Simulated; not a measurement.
Theory: DFT PBE, scalar-relativistic, plane waves, PAW. Settings: cutoff 420 eV, Γ-centred meshes spaced at most about 0.3 Å⁻¹, and about 0.25 Å⁻¹ or finer for metals (2π included), Gaussian smearing. Spin is collinear in cells that carry moments; the others ran without spin or lost their moments.

All energies are static (0 K, no zero-point motion).

Two relaxed structures of WBrCl3:

A. (no moments)

```
CELL_PARAMETERS angstrom
4.77119 0.00000 0.00000
0.00000 4.77119 0.00000
0.00000 0.00000 4.77119
ATOMIC_POSITIONS crystal
W 0.50000 0.50000 0.50000
Br 0.00000 0.00000 0.00000
Cl 0.50000 0.50000 0.00000
Cl 0.50000 0.00000 0.50000
Cl 0.00000 0.50000 0.50000
```

B. (parallel moments up to 2.2 μB)

```
CELL_PARAMETERS angstrom
4.73586 0.00000 0.00000
0.00000 4.73586 0.00000
0.00000 0.00000 8.33799
ATOMIC_POSITIONS crystal
W 0.50000 0.50000 0.23587
Br 0.00000 0.00000 0.66598
Cl 0.00000 0.50000 0.30289
Cl 0.00000 0.00000 0.93088
Cl 0.50000 0.00000 0.30289
```

Question: Which form is favoured at zero pressure, and by what margin per atom?

Answer: A is lower, by 0.36 eV/atom. A has the cubic perovskite type, space group Pm-3m (No. 221), 21.7 Å³/atom and no gap on its mesh; B has space group P4mm (No. 99), 37.4 Å³/atom and no gap. Counting Br or Cl atoms around W (for each partner element, those within 1.25 times its shortest distance or 1.15 times the sum of covalent radii, where it is the nearest in units of that sum or under 1.3), A has W 6 and B has W 4. Their magnetic states differ too. Both come from invented guesses. The lowest form computed isn't among them: it has space group R3m (No. 160), 52.8 Å³/atom and lies 0.50 eV/atom below the best shown.

Weakly bound directions are ill-defined at this level, which has no dispersion term (P4mm), and this can change margins and order among such cells. Spin–orbit coupling, which can matter for W, is left out. Another magnetic order may lie lower. Cells relaxed within their symmetry can be saddle points. Some candidate types were left out of the draw beforehand, so a known form may be missing.
